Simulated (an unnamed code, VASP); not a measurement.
## Two plane-wave programs on Fe

INCAR

```
SYSTEM = Fe
PREC = Accurate
ENCUT = 600
EDIFF = 1E-7
ISMEAR = -1
SIGMA = 0.1
LREAL = .FALSE.
LASPH = .TRUE.
NELM = 100
ALGO = Normal
ISIF = 3
LWAVE = .FALSE.
LCHARG = .FALSE.
GGA = B5
ALDAX = 1.0
AGGAX = 1.0
AGGAC = 1.0
ALDAC = 0.0
IBRION = 2
NSW = 80
EDIFFG = -0.01
```

KPOINTS

```
Automatic mesh
0
G
  11 11 11
  0 0 0
```

Contents of POSCAR:

```
Fe
1.0
    0.0000000000      2.5145090540      2.5145090540
    2.5145090540      0.0000000000      2.5145090540
    2.5145090540      2.5145090540      0.0000000000
Fe
2
Direct
    0.1250000000      0.1250000000      0.1250000000
    0.8750000000      0.8750000000      0.8750000000
```

Input for the unnamed code:

```yaml
crystal:
  lattice:
    - [0.0, 2.514509054, 2.514509054]
    - [2.514509054, 0.0, 2.514509054]
    - [2.514509054, 2.514509054, 0.0]
  atoms:
    - { symbol: Fe, position: [0.125, 0.125, 0.125] }
    - { symbol: Fe, position: [0.875, 0.875, 0.875] }
hamiltonian:
  xc: blyp
  pseudopotentials:
    kind: paw
    paw:
      Fe: "pseudopotentials/Fe.paw"
basis:
  ecutwfc: 420
  fft_grid_basis: typed
kpoints:
  mp_grid: { grid: [11, 11, 11], shift: [0, 0, 0] }
magnetization:
  spin_polarized: false
scf:
  occupations: { method: fermi_dirac, width: 0.1 }
relax:
  max_steps: 60
  f_tol: 0.01
  cell: {}
output:
  write_density: true
  write_potential: true
  elf: true
  volumetric_format: npy
```

The cell was built by a generator and needn't be a form met in nature.

Alike in both runs: task relaxation of cell and atoms; functional BLYP; k mesh 11 × 11 × 11; occupations fermi-dirac, width 0.1 eV; no spin polarisation.

```csv
,VASP,unnamed code
version,VASP 6.6.1,unnamed code
potentials or method,"VASP PAW PBE potentials, release 64 (Fe)","plane waves (420 eV) with PAW, scalar-relativistic"
plane-wave cutoff (eV),600,420
valence electrons in the cell,16,32
```

```tsv
	VASP	unnamed code	unnamed code less VASP
relaxed volume (Å³/atom)	15.00	15.10	+0.101
relaxed cell length with the largest relative difference (Å)	3.488	3.496	+0.0078
energy change over the relaxation (meV/atom)	-21	-17	+4.0
```

The two sets of potentials don't hold the same shells in valence.

Caveats: the PAW data sets were made with another functional, which shifts forces and pressure a little (VASP); the run has no spin polarisation. Spin polarisation is off, so any magnetic state and its effect on volume and gap are missing.

Run times:

|  | unnamed code | VASP |
| --- | --- | --- |
| wall time | 8 s | not given |
| run on | 2 threads | 1 core |
| processor | Intel Xeon Platinum 8259CL (Skylake/Cascade Lake) | Intel Xeon Platinum 8375C (Ice Lake) |
| launch command | not recorded | `mpirun -np 1 vasp_std > vasp.out` |

Each time is that of a single run on a shared host, so it is rough. The unnamed code's time covers its whole relaxation, of 5 steps. The unnamed code was a development build.
